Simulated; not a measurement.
Method: DFT PBE, scalar-relativistic, plane waves, PAW. All cells share a 420 eV cutoff and Γ-centred k meshes spaced at most about 0.3 Å⁻¹ (about 0.25 or finer for metals, 2π included). No spin polarisation.

Each guess is relaxed in cell and atoms at zero pressure, on a coarse mesh first where it starts far from rest and then on a converged one. The steps can't lower the symmetry of the start, but it can rise. Energies are static (0 K, no zero-point motion).

Two unrelaxed guesses for RbLa₂Cl₂:

A.

Space group I4/mmm (No. 139). a = 4.689 Å, b = 4.689 Å, c = 14.798 Å, α = 90.00°, β = 90.00°, γ = 90.00°
```csv
atom,site,symmetry,x,y,z
Rb,2a,4/mmm,0.0000,0.0000,0.0000
La,4e,4mm,0.0000,0.0000,0.3451
Cl,4e,4mm,0.0000,0.0000,0.1273
```

B.

Space group P-3m1 (No. 164). a = 5.125 Å, b = 5.125 Å, c = 8.431 Å, α = 90.00°, β = 90.00°, γ = 120.00°
| atom | site | symmetry | x | y | z |
| --- | --- | --- | --- | --- | --- |
| Rb | 1a | -3m. | 0.0000 | 0.0000 | 0.0000 |
| La | 2d | 3m. | 0.3333 | 0.6667 | 0.6308 |
| Cl | 2d | 3m. | 0.6667 | 0.3333 | 0.7471 |

Task: Where do they end, and which end is lower?

Result: A ends lower, by 169 meV/atom. A: I4/mmm at 32.5 Å³/atom → I4/mmm at 36.6 Å³/atom; B: P-3m1 at 38.4 Å³/atom → P-3m1 at 43.3 Å³/atom. Counting Cl atoms around La and Rb (those within 1.25 times the shortest such distance or 1.15 times the sum of covalent radii; the shortest distance is added where it is long for a bond), the end of A has Rb 2, La 5 and the end of B has Rb 6 from 4.5 Å, La 4. End of A. Conventional cell: a = 4.122 Å, c = 21.538 Å. Rb is surrounded by 2 Cl at 3.55 Å and 4 Rb at 4.12 Å; La is surrounded by 5 Cl at 2.97–3.08 Å; Cl has 5 La at 2.97–3.08 Å and 1 Rb at 3.55 Å. End of B. Conventional cell: a = 4.888 Å, c = 10.454 Å. Around Rb lie 6 Cl at 4.55 Å, 6 La at 4.88 Å and 6 Rb at 4.89 Å; La is surrounded by 4 Cl at 2.85–2.91 Å, 3 La at 3.77 Å, 3 Rb at 4.88 Å and 6 La at 4.89 Å; around Cl lie 4 La at 2.85–2.91 Å, 3 Cl at 4.36 Å and 3 Rb at 4.55 Å.

Ends held by symmetry can be saddle points. In I4/mmm, P-3m1 an odd number of electrons in the primitive cell allows no gap without spin; a larger cell or a magnetic state could open one. A magnetic state wasn't ruled out in cells without spin, among them I4/mmm, P-3m1.
